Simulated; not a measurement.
Method: DFT PBE, scalar-relativistic, plane waves, PAW. Settings: cutoff 420 eV, Γ-centred meshes spaced at most about 0.3 Å⁻¹, and about 0.25 Å⁻¹ or finer for metals (2π included), Gaussian smearing. No spin polarisation.

These are static total energies at zero pressure.

Task: Which of these relaxed structures of In₂SnTe₂ is the lowest in energy?
A.

```xyz
5
Lattice="4.4738 0.0000 0.0000 -2.2369 3.8745 0.0000 0.0000 0.0000 9.8098" Properties=species:S:1:pos:R:3 pbc="T T T"
In    2.2369    1.2915    6.0787
In    0.0000    2.5830    3.7311
Sn    0.0000    0.0000    0.0000
Te    2.2369    1.2915    1.8741
Te    0.0000    2.5830    7.9357
```

B.

```xyz
5
Lattice="5.4178 0.0000 0.0000 -2.7089 4.6919 0.0000 0.0000 0.0000 6.3546" Properties=species:S:1:pos:R:3 pbc="T T T"
In    0.0000    3.1280    2.7484
In    2.7089    1.5640    2.7484
Sn    0.0000    0.0000    1.3321
Te    0.0000    3.1280    5.9127
Te    2.7089    1.5640    5.9127
```

C.

```xyz
5
Lattice="3.2988 -2.7390 0.0000 3.2988 2.7390 0.0000 -0.2156 0.0000 8.8032" Properties=species:S:1:pos:R:3 pbc="T T T"
In    2.5818    0.0000    1.6472
In    3.8003    0.0000    7.1560
Sn    0.0000    0.0000    0.0000
Te    1.2087    0.0000    5.8673
Te    5.1735    0.0000    2.9359
```

Result: A. The next of these, C, lies 124 meV/atom higher. Forms: A P-3m1; C C2/m; B P6mm. Counting Te atoms around In and Sn (those within 1.25 times the shortest such distance or 1.15 times the sum of covalent radii; the shortest distance is added where it is long for a bond): A has In 3, Sn 6; C has In 3, Sn 2; B has In 2, Sn 6 from 3.6 Å. All come from invented guesses.

Weakly bound directions are ill-defined at this level, which has no dispersion term (C2/m), and this can change margins and order among such cells. These runs have no spin–orbit coupling, which can matter for Te. Cells relaxed within their symmetry can be saddle points. Some structure types and database cells were kept out of the candidates from the start, so a known form may be missing.
